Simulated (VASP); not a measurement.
**CdO (strained zincblende), PBE single-point calculation: the unnamed code's output and VASP's**

```
CELL_PARAMETERS angstrom
0.00000 2.57756 2.53572
2.57756 0.00000 2.53572
2.57756 2.57756 0.00000
ATOMIC_POSITIONS crystal
Cd 0.00000 0.00000 0.00000
O 0.25000 0.25000 0.25000
```

The unnamed code printed

```
SCF 1 converged in 6 iterations: F = -8821.412307 eV  dr2 = 2.41e-8
  greatest PAW one-centre occupation: 1.000 electrons in one spin orbital (limit 2), on the Cd atom at site 0 (counted from 0), in its partial waves of l = 0
NSCF: frozen V_eff on 6 k-points
SCF converged after 6 iterations
Free energy (F): -8821.412307 eV
Harris-Foulkes:  -8821.412307 eV  (|F-HF|=5.10e-8)
Internal energy: -8821.412137 eV  (E = F + TS)
E sigma→0 (E₀):  -8821.412222 eV
Entropy (-TS):   -0.000171 eV (-0.085 meV/atom)
Fermi energy:    8.379737 eV
--- Per-component energies (eV) ---
  E_band       = -456.763747
  E_kinetic    = 678.231216
  E_local      = -3700.823349  (includes V_loc(G=0)·N_el)
  E_nonlocal   = 83.308748
  E_hartree    = 1687.311787
  E_xc         = -249.501308
  E_vxc        = -314.393117  (∫ρ·V_xc dr)
  E_paw        = -4242.449807  (= ΣΔE_a)
  E_vpaw       = -577.710614  (= ΣTr[D̂ρ^β])
  E_aug_tail   = 0.002375  (compensation charges beyond the density's cutoff)
  E_ewald      = -3077.491798
  E_smearing   = -0.000171  (= −TS)
  E_closure    = -0.000000  (closes the sum)
  Σ components = -8821.412307   (vs F -8821.412307, Δ=0.00e0)
--- Forces (eV/Å), atoms counted from 1 ---
  atom   1  Cd     0.00000000     0.00000000    -0.00000000
  atom   2  O      0.00000000     0.00000000     0.00000000
  max |Σ_I F_I| component: 6.94e-17 eV/Å
--- Stress (GPa, compression-positive) ---
        0.311165      -0.000000      -0.000000
        0.000000       0.311165       0.000000
        0.000000       0.000000       0.537504
  P = ⅓ Tr σ = 0.3866 GPa (3.866 kbar)
--- Band table (eV; the first three rows and the last of 59) ---
  k-point 0: bands = ["-91.7903", "-52.8843", "-52.8783", "-52.8783", "-8.3238", "1.4120", "1.4120", "1.4366", "2.2382", "2.2531", "8.0878", "8.3481", "8.3481", "8.3849", "20.4396", "20.4696", "20.4696"]
  k-point 1: bands = ["-91.7903", "-52.8846", "-52.8788", "-52.8784", "-8.2852", "1.4553", "1.4612", "1.4818", "2.2349", "2.2471", "7.2467", "8.2604", "8.2856", "9.2553", "19.1723", "20.5189", "20.5392"]
  k-point 2: bands = ["-91.7902", "-52.8856", "-52.8798", "-52.8787", "-8.1932", "1.5437", "1.5634", "1.6831", "2.2520", "2.2553", "6.1650", "8.0423", "8.0707", "10.4701", "17.1463", "20.4764", "20.5969"]
  k-point 58: bands = ["-91.7900", "-52.8893", "-52.8804", "-52.8804", "-7.9865", "1.5472", "2.1533", "2.1533", "2.4034", "2.4072", "5.5042", "6.6565", "6.6565", "13.2165", "15.4654", "18.5007", "20.0860"]
```

Datasets and cutoffs are each program's own. VASP's cell holds 18 valence electrons and the unnamed code's 26. The unnamed code's stress includes a Pulay correction; VASP's doesn't.

Task: What does VASP give for the same cell and level of theory?

Result: gap between bands v and c 0.04 eV; least direct gap 0.04 eV; pressure 1.5 GPa.

From OUTCAR

```
k-points           NKPTS =     59   k-points in BZ     NKDIM =     59   number of bands    NBANDS=     16

   NELECT =      18.0000    total number of electrons

   dimension x,y,z NGX =    28 NGY =   28 NGZ =   28
   dimension x,y,z NGXF=    56 NGYF=   56 NGZF=   56

  energy-cutoff  :      520.00
  volume of cell :       33.69
      direct lattice vectors                 reciprocal lattice vectors
     0.000000000  2.577557114  2.535717771    -0.193982123  0.193982123  0.197182828
     2.577557114  0.000000000  2.535717771     0.193982123 -0.193982123  0.197182828
     2.577557114  2.577557114  0.000000000     0.193982123  0.193982123 -0.197182828

 k-points in reciprocal lattice and weights: KPOINTS created by Atomic Simulation Env
   0.00000000  0.00000000  0.00000000       0.002
   0.12500000  0.00000000  0.00000000       0.016
   0.25000000  0.00000000  0.00000000       0.016
   0.37500000  0.00000000  0.00000000       0.016
   0.50000000  0.00000000  0.00000000       0.008
   0.12500000  0.12500000  0.00000000       0.004
   0.25000000  0.12500000  0.00000000       0.016
   0.37500000  0.12500000  0.00000000       0.016
   ...

 E-fermi :   0.1837

 k-point     1 :       0.0000    0.0000    0.0000
  band No.  band energies     occupation
      1     -16.5331      2.00000
      2      -6.7957      2.00000
      3      -6.7957      2.00000
      4      -6.7706      2.00000
      5      -5.9691      2.00000
      6      -5.9547      2.00000
      7      -0.1174      2.00000
      8       0.1521      1.65780
      9       0.1521      1.65778
     10       0.1888      0.87202
     11      12.2553      0.00000
     12      12.2865      0.00000
     13      12.2865      0.00000
     14      17.3656      0.00000
     15      17.6293      0.00000
     16      17.6293      0.00000

 k-point     2 :       0.1250    0.0000    0.0000
  band No.  band energies     occupation
      1     -16.4948      2.00000
      2      -6.7522      2.00000
      3      -6.7464      2.00000
      4      -6.7254      2.00000
      5      -5.9723      2.00000
      6      -5.9607      2.00000
      7      -0.9590      2.00000
      8       0.0638      1.99503
      9       0.0891      1.98249
     10       1.0600      0.00000
     11      10.9894      0.00000
     12      12.3327      0.00000
     13      12.3525      0.00000
     14      16.3684      0.00000
     15      17.1389      0.00000
     16      17.3700      0.00000

 k-point     3 :       0.2500    0.0000    0.0000
  band No.  band energies     occupation
      1     -16.4039      2.00000
      2      -6.6636      2.00000
      3      -6.6437      2.00000
      4      -6.5249      2.00000
      5      -5.9550      2.00000
      6      -5.9522      2.00000
      7      -2.0433      2.00000
      8      -0.1553      2.00000
      9      -0.1265      2.00000
     10       2.2745      0.00000
     11       8.9621      0.00000
     12      12.2829      0.00000
     13      12.4034      0.00000
     14      15.4153      0.00000
     15      16.9523      0.00000
     16      17.0999      0.00000

 k-point     4 :       0.3750    0.0000    0.0000
  band No.  band energies     occupation
      1     -16.3152      2.00000
      2      -6.6081      2.00000
      3      -6.5830      2.00000
      4      -6.0920      2.00000
      5      -5.8991      2.00000
      6      -5.8907      2.00000
      7      -3.1635      2.00000
      8      -0.3850      2.00000
      9      -0.3511      2.00000
     10       3.5715      0.00000
     11       7.2960      0.00000
     12      12.0523      0.00000
     13      12.2498      0.00000
     14      14.9134      0.00000
     15      17.5261      0.00000
     16      17.6373      0.00000

 k-point     5 :       0.5000    0.0000    0.0000
  band No.  band energies     occupation
      1     -16.2792      2.00000
      2      -6.5962      2.00000
      3      -6.5692      2.00000
      4      -5.8626      2.00000
      5      -5.8482      2.00000
      6      -5.7454      2.00000
      7      -3.7732      2.00000
      8      -0.4841      2.00000
      9      -0.4476      2.00000
     10       4.3507      0.00000
     11       6.4474      0.00000
     12      11.9257      0.00000
     13      12.1445      0.00000
     14      14.7653      0.00000
     15      17.9767      0.00000
     16      18.1075      0.00000

 k-point     6 :       0.1250    0.1250    0.0000
  band No.  band energies     occupation
      1     -16.4815      2.00000
      2      -6.7578      2.00000
      3      -6.7102      2.00000
      4      -6.7102      2.00000
      5      -5.9941      2.00000
      6      -5.9445      2.00000
      7      -0.9598      2.00000
      8      -0.0712      1.99999
      9      -0.0712      1.99999
     10       1.3252      0.00000
     11      11.1598      0.00000
     12      12.0298      0.00000
     13      12.0298      0.00000
     14      14.9666      0.00000
     15      18.7673      0.00000
     16      18.7673      0.00000

 ...

  Total        0.2996266      0.2996266      0.3412132      0.0000000      0.0000000      0.0000000
  in kB       14.2476561     14.2476561     16.2251581      0.0000000      0.0000000      0.0000000
  external PRESSURE =      14.9068234 kB  Pullay stress =       0.0000000 kB

 POSITION                                       TOTAL-FORCE (eV/Angst)
 -----------------------------------------------------------------------------------
      0.00000      0.00000      0.00000        -0.000000     -0.000000     -0.000000
      1.28878      1.28878      1.26786         0.000000      0.000000      0.000000
 -----------------------------------------------------------------------------------
    total drift:                               -0.000000     -0.000000     -0.000001

  FREE ENERGIE OF THE ION-ELECTRON SYSTEM (eV)
  ---------------------------------------------------
  free  energy   TOTEN  =        -7.6935410497 eV

  energy  without entropy=       -7.6933710462  energy(sigma->0) =       -7.69345605
```
